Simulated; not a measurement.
An ordered 8-atom cell of B4Sb3P on the zincblende lattice (Amm2): a relaxation of cell and atoms in a PAW code (PBE). The start is a rough guess from atomic radii.

```yaml
crystal:
  lattice:
    - [3.5043216757, 0.0, 0.0]
    - [0.0, 3.5043216757, 4.9558592407]
    - [0.0, -3.5043216757, 4.9558592407]
  atoms:
    - { symbol: P, position: [0.0, 0.0, 0.0] }
    - { symbol: Sb, position: [0.5, 0.0, 0.5] }
    - { symbol: Sb, position: [0.5, 0.5, 0.0] }
    - { symbol: Sb, position: [0.0, 0.5, 0.5] }
    - { symbol: B, position: [0.5, 0.875, 0.875] }
    - { symbol: B, position: [0.0, 0.875, 0.375] }
    - { symbol: B, position: [0.0, 0.375, 0.875] }
    - { symbol: B, position: [0.5, 0.375, 0.375] }
kpoints:
  mp_grid: { grid: [6, 4, 4] }
hamiltonian:
  xc: pbe
scf:
  occupations: { method: fermi_dirac, width: 0.02 }
relax:
  f_tol: 0.005
  cell: {}
```

The trajectory has 9 recorded frames, each with fractional positions and then forces in eV/Å along x, y and z. Some frames, the last among them, repeat a geometry solved again on a basis re-selected at its cell; pressure is positive in compression.

Step 1: energy 0.0 meV/atom from step 1, largest force component 2.970 eV/Å, pressure +13.85 GPa; a = 3.504 Å, b = 6.070 Å, c = 6.070 Å, α = 70.53°, β = 90.00°, γ = 90.00°
```
P  0.0000 0.0000 0.0000     0.000   0.000   0.244
Sb 0.5000 0.0000 0.5000     0.000   0.470   0.020
Sb 0.5000 0.5000 0.0000     0.000  -0.470   0.020
Sb 0.0000 0.5000 0.5000     0.000   0.000  -0.329
B  0.5000 0.8750 0.8750     0.000   0.000   2.970
B  0.0000 0.8750 0.3750     0.000   2.057  -1.464
B  0.0000 0.3750 0.8750     0.000  -2.057  -1.464
B  0.5000 0.3750 0.3750     0.000   0.000   0.002
```

Step 2: energy -126.7 meV/atom from step 1, largest force component 0.881 eV/Å, pressure -2.10 GPa; a = 3.646 Å, b = 6.264 Å, c = 6.264 Å, α = 70.80°, β = 90.00°, γ = 90.00°
```
P  0.0000 0.9989 0.9989     0.000   0.000   0.881
Sb 0.5000 0.9995 0.5003     0.000   0.425  -0.041
Sb 0.5000 0.5003 0.9995     0.000  -0.425  -0.041
Sb 0.0000 0.5003 0.5003     0.000   0.000  -0.242
B  0.5000 0.8918 0.8918     0.000   0.000  -0.189
B  0.0000 0.8839 0.3500     0.000   0.259  -0.162
B  0.0000 0.3500 0.8839     0.000  -0.259  -0.162
B  0.5000 0.3753 0.3753     0.000   0.000  -0.045
```

Step 3: energy -131.9 meV/atom from step 1, largest force component 0.271 eV/Å, pressure -0.71 GPa; a = 3.585 Å, b = 6.293 Å, c = 6.293 Å, α = 70.14°, β = 90.00°, γ = 90.00°
```
P  0.0000 0.0033 0.0033     0.000   0.000  -0.271
Sb 0.5000 0.0037 0.4956     0.000  -0.124   0.018
Sb 0.5000 0.4956 0.0037     0.000   0.124   0.018
Sb 0.0000 0.5011 0.5011     0.000   0.000  -0.138
B  0.5000 0.8901 0.8901     0.000   0.000   0.128
B  0.0000 0.8848 0.3456     0.000   0.095   0.137
B  0.0000 0.3456 0.8848     0.000  -0.095   0.137
B  0.5000 0.3759 0.3759     0.000   0.000  -0.030
```

Q: Estimate where the relaxation ends.

A:
Step 4: energy -133.7 meV/atom from step 1, largest force component 0.054 eV/Å, pressure +0.40 GPa; a = 3.607 Å, b = 6.236 Å, c = 6.236 Å, α = 70.33°, β = 90.00°, γ = 90.00°
```
P  0.0000 0.0025 0.0025     0.000   0.000   0.010
Sb 0.5000 0.0018 0.4968     0.000  -0.010   0.025
Sb 0.5000 0.4968 0.0018     0.000   0.010   0.025
Sb 0.0000 0.4997 0.4997     0.000   0.000   0.004
B  0.5000 0.8917 0.8917     0.000   0.000  -0.054
B  0.0000 0.8865 0.3457     0.000  -0.046  -0.014
B  0.0000 0.3457 0.8865     0.000   0.046  -0.014
B  0.5000 0.3754 0.3754     0.000   0.000   0.019
```

Step 5: energy -133.8 meV/atom from step 1, largest force component 0.019 eV/Å, pressure 0.00 GPa; a = 3.604 Å, b = 6.247 Å, c = 6.247 Å, α = 70.48°, β = 90.00°, γ = 90.00°
```
P  0.0000 0.0024 0.0024     0.000   0.000   0.019
Sb 0.5000 0.0022 0.4969     0.000  -0.007  -0.007
Sb 0.5000 0.4969 0.0022     0.000   0.007  -0.007
Sb 0.0000 0.4999 0.4999     0.000   0.000  -0.002
B  0.5000 0.8912 0.8912     0.000   0.000  -0.001
B  0.0000 0.8860 0.3460     0.000   0.009  -0.004
B  0.0000 0.3460 0.8860     0.000  -0.009  -0.004
B  0.5000 0.3754 0.3754     0.000   0.000   0.005
```

Step 6: energy -133.8 meV/atom from step 1, largest force component 0.003 eV/Å, pressure 0.00 GPa; a = 3.604 Å, b = 6.248 Å, c = 6.248 Å, α = 70.44°, β = 90.00°, γ = 90.00°
```
P  0.0000 0.0025 0.0025     0.000   0.000   0.001
Sb 0.5000 0.0021 0.4970     0.000   0.002   0.000
Sb 0.5000 0.4970 0.0021     0.000  -0.002   0.000
Sb 0.0000 0.4998 0.4998     0.000   0.000   0.002
B  0.5000 0.8912 0.8912     0.000   0.000   0.001
B  0.0000 0.8860 0.3459     0.000  -0.003  -0.001
B  0.0000 0.3459 0.8860     0.000   0.003  -0.001
B  0.5000 0.3754 0.3754     0.000   0.000  -0.002
```

Step 7: energy -135.0 meV/atom from step 1, largest force component 0.003 eV/Å, pressure +0.05 GPa; a = 3.604 Å, b = 6.248 Å, c = 6.248 Å, α = 70.44°, β = 90.00°, γ = 90.00°
```
P  0.0000 0.0025 0.0025     0.000   0.000   0.001
Sb 0.5000 0.0021 0.4970     0.000   0.002   0.000
Sb 0.5000 0.4970 0.0021     0.000  -0.002   0.000
Sb 0.0000 0.4998 0.4998     0.000   0.000   0.001
B  0.5000 0.8912 0.8912     0.000   0.000   0.002
B  0.0000 0.8860 0.3459     0.000  -0.003  -0.001
B  0.0000 0.3459 0.8860     0.000   0.003  -0.001
B  0.5000 0.3754 0.3754     0.000   0.000  -0.002
```

Step 8: energy -134.9 meV/atom from step 1, largest force component 0.001 eV/Å, pressure 0.00 GPa; a = 3.605 Å, b = 6.249 Å, c = 6.249 Å, α = 70.44°, β = 90.00°, γ = 90.00°
```
P  0.0000 0.0025 0.0025     0.000   0.000   0.000
Sb 0.5000 0.0021 0.4970     0.000  -0.001   0.000
Sb 0.5000 0.4970 0.0021     0.000   0.001   0.000
Sb 0.0000 0.4998 0.4998     0.000   0.000   0.000
B  0.5000 0.8913 0.8913     0.000   0.000   0.000
B  0.0000 0.8860 0.3460     0.000  -0.001   0.000
B  0.0000 0.3460 0.8860     0.000   0.001   0.000
B  0.5000 0.3754 0.3754     0.000   0.000  -0.001
```

Step 9: energy -135.0 meV/atom from step 1, largest force component 0.001 eV/Å, pressure 0.00 GPa; a = 3.605 Å, b = 6.249 Å, c = 6.249 Å, α = 70.44°, β = 90.00°, γ = 90.00°
```
P  0.0000 0.0025 0.0025     0.000   0.000   0.000
Sb 0.5000 0.0021 0.4970     0.000  -0.001   0.000
Sb 0.5000 0.4970 0.0021     0.000   0.001   0.000
Sb 0.0000 0.4998 0.4998     0.000   0.000   0.000
B  0.5000 0.8913 0.8913     0.000   0.000   0.000
B  0.0000 0.8860 0.3460     0.000  -0.001   0.000
B  0.0000 0.3460 0.8860     0.000   0.001   0.000
B  0.5000 0.3754 0.3754     0.000   0.000  -0.001
```

In 7 steps the volume changed by +9.0 %; between the first SCF and the last, each on a basis chosen for its cell, the energy fell by 135 meV an atom. At the end: space group Amm2 (No. 38), orthorhombic; conventional cell a = 3.605 Å, b = 7.208 Å, c = 10.209 Å, 16.58 Å³ an atom. Around P lie 4 B at 2.02–2.13 Å; around Sb lie 4 B at 2.20–2.33 Å; around Sb lie 4 B at 2.21–2.28 Å; around B lie 2 P at 2.13 Å and 2 Sb at 2.33 Å; around B lie 1 P at 2.02 Å and 3 Sb at 2.26–2.28 Å; around B lie 4 Sb at 2.20–2.21 Å.

Run as `dft run input.yaml --threads 4 --pin off --max-ram 6451MiB --backend cpu --events-out ev --progress --plain --runs-dir out`. It took 65 s on 4 threads of AMD EPYC (Zen 3) (shared host); peak host memory 0.51 GiB.

All values are calculated for a non-magnetic cell, which may be hypothetical.
